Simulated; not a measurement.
Steps from a short run of molecular dynamics on a 1×1×1 supercell (3 atoms) of PtS₂ (3R-MoS2 type), relaxed with r2SCAN+rVV10; forces from PBEsol, 4×4×4 mesh, Fermi-Dirac smearing of 0.086 eV, constant energy and volume (NVE), started at 1000 K. Classical nuclei, no spin polarisation; a few dozen steps show the first response, not equilibrium. The structure comes from a prototype and may be hypothetical.

Cell vectors in Å:
```
 1.7391  1.0041  5.0959
-1.7391  1.0041  5.0959
 0.0000 -2.0082  5.0959
```

Q: At 18 fs the positions in Å are
```
Pt  -0.009  -0.037  -0.047
S    0.001   0.175   6.567
S    0.056   0.050   3.705
```
What are the forces, and how far does the free energy (smearing included) lie above that of step 0, with the atoms on their sites?

A: 5.5 meV an atom; forces in eV/Å:
```
Pt   0.225   0.045   0.092
S   -0.008   0.045  -0.182
S   -0.217  -0.091   0.090
```

Q: At 24 fs positions (Å), velocities (Å/fs) and forces (eV/Å) are
```
Pt -0.0118 -0.0490 -0.0487   -0.0004 -0.0020 -0.0003    0.3497  0.0240  0.1325
S   0.0011  0.2333  6.5845    0.0000  0.0098  0.0027   -0.0260  0.1150 -0.2146
S   0.0706  0.0650  3.6993    0.0022  0.0024 -0.0008   -0.3237 -0.1390  0.0821
```
Where are the atoms one step (3 fs) later, and what forces do they feel?

A:
```
Pt -0.0128 -0.0551 -0.0496    0.4184  0.0177  0.1475
S   0.0011  0.2630  6.5923   -0.0369  0.1446 -0.2241
S   0.0769  0.0720  3.6970   -0.3815 -0.1623  0.0767
```
The temperature goes from 912.0 to 904.4 K.

Q: At 42 fs the positions in Å are
```
Pt  -0.015  -0.085  -0.053
S   -0.001   0.418   6.622
S    0.090   0.099   3.688
```
What are the forces, and how far does the free energy (smearing included) lie above that of step 0, with the atoms on their sites?

A: 7.7 meV an atom; forces in eV/Å:
```
Pt   0.700   0.171   0.153
S   -0.096   0.136  -0.250
S   -0.604  -0.307   0.097
```

Q: At 66 fs the positions in Å are
```
Pt  -0.003  -0.128  -0.056
S   -0.016   0.681   6.634
S    0.033   0.098   3.692
```
What are the forces, and how far does the free energy (smearing included) lie above that of step 0, with the atoms on their sites?

A: -2.5 meV an atom; forces in eV/Å:
```
Pt   0.175   0.336  -0.068
S    0.033   0.070  -0.237
S   -0.208  -0.407   0.305
```

Q: At 72 fs the positions in Å are
```
Pt   0.002  -0.137  -0.056
S   -0.020   0.748   6.630
S    0.010   0.087   3.700
```
What are the forces, and how far does the free energy (smearing included) lie above that of step 0, with the atoms on their sites?

A: -7.8 meV an atom; forces in eV/Å:
```
Pt  -0.071   0.245  -0.098
S    0.102   0.174  -0.231
S   -0.031  -0.419   0.329
```

Q: At 114 fs positions (Å), velocities (Å/fs) and forces (eV/Å) are
```
Pt  0.0077 -0.2041 -0.0576   -0.0008 -0.0021  0.0005   -0.6587 -0.9937  1.0440
S   0.0098  1.3836  6.5121    0.0019  0.0217 -0.0059   -0.0274  1.3917 -0.8349
S  -0.0568 -0.1417  3.8261    0.0028 -0.0090  0.0031    0.6861 -0.3981 -0.2091
```
Where are the atoms one step (3 fs) later, and what forces do they feel?

A:
```
Pt  0.0053 -0.2106 -0.0560   -0.4671 -1.0933  1.1764
S   0.0154  1.4507  6.4932   -0.1062  1.3681 -0.9604
S  -0.0474 -0.1693  3.8351    0.5732 -0.2747 -0.2160
```
The temperature goes from 4112.8 to 4624.4 K.

Time and hardware: the PBEsol dynamics run behind this (3 atoms in its input) took 25 s of wall time on 4 threads of Arm Neoverse V1, with a peak memory of 0.38 GiB. Command: `dft run input.yaml --threads 4 --pin off --max-ram 3686MiB --backend cpu --events-out ev --progress --plain --runs-dir out`. The host was shared, so the time is rough. The program was a development build.
